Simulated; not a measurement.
The calculation used DFT PBE, scalar-relativistic, plane waves, PAW. The screen uses 420 eV, coarse Γ-centred meshes (up to 0.6 Å⁻¹ on the start cell), Gaussian smearing of 0.2 eV, tolerances of 0.08 eV/Å and 0.8 GPa and 16 steps at most, with the symmetry of each start kept. No spin polarisation. Energies are free energies per atom, good to about 0.1 eV/atom between metallic cells, end volumes are rough, and groups of ends are read at 0.1 Å.

Two unrelaxed guesses for PC:

Cell 1.

```
P C
1.0
     2.86731    0.00000    0.00000
     0.00000    3.53838    0.00000
     0.00000    0.00000    6.47404
P C
2 2
Direct
  0.00000 0.50000 0.46459
  0.50000 0.00000 0.53541
  0.00000 0.00000 0.23823
  0.50000 0.50000 0.76177
```

Cell 2.

```
P C
1.0
     3.30447    0.00000    0.00000
    -1.65224    2.86176    0.00000
     0.00000    0.00000   14.70585
P C
4 4
Cartesian
  0.0000 0.0000 2.5516
  0.0000 0.0000 9.9046
  0.0000 0.0000 4.8013
  0.0000 0.0000 12.1542
  1.6522 0.9539 1.5677
  0.0000 1.9078 8.9206
  1.6522 0.9539 5.7853
  0.0000 1.9078 13.1382
```

Question: Compare their energies before and after the relaxation.

Answer: As given, cell 2 is lower by 1.31 eV/atom. Relaxed, cell 2 is lower by 0.55 eV/atom, so the order holds. Cell 1 goes from Pmmn at 16.4 Å³/atom to Pmmn at 16.6 Å³/atom and gains 1.76 eV/atom. Cell 2 goes from P6_3/mmc at 17.4 Å³/atom to P6_3/mmc at 13.5 Å³/atom and gains 1.00 eV/atom. The closest pair in cell 1 goes from P–C at 2.30 Å to P–C at 1.83 Å. The closest pair in cell 2 goes from P–C at 2.15 Å to P–C at 1.77 Å. At the end: counting C atoms around P (those within 1.25 times the shortest such distance or 1.15 times the sum of covalent radii, 1.27 where that leaves under three; a plus sign parts nearer from farther groups), cell 1 has P 2+2 and cell 2 has P 3. Cell 2 holds P–P pairs (shortest 2.32 Å); in cell 1 the shortest P–P distance is 2.88 Å. The lowest end among all the guesses of this search lies 0.20 eV/atom under the better of the two.

Weakly bound directions are ill-defined at this level, which has no dispersion term (Pmmn, P6_3/mmc), and this can change margins and order among such cells.

Of two of the runs behind this (PBE cell relaxation; inputs of 4 to 8 atoms), the shorter took 8.1 s of wall time and the longer 19 s, on one thread of Intel Xeon 6975P-C (Granite Rapids). Launch command: `dft run input.yaml --threads 1 --pin off --max-ram 2560MiB --backend cpu --events-out ev --progress --plain --runs-dir out`. The hosts were shared with other jobs. The program was a development build.
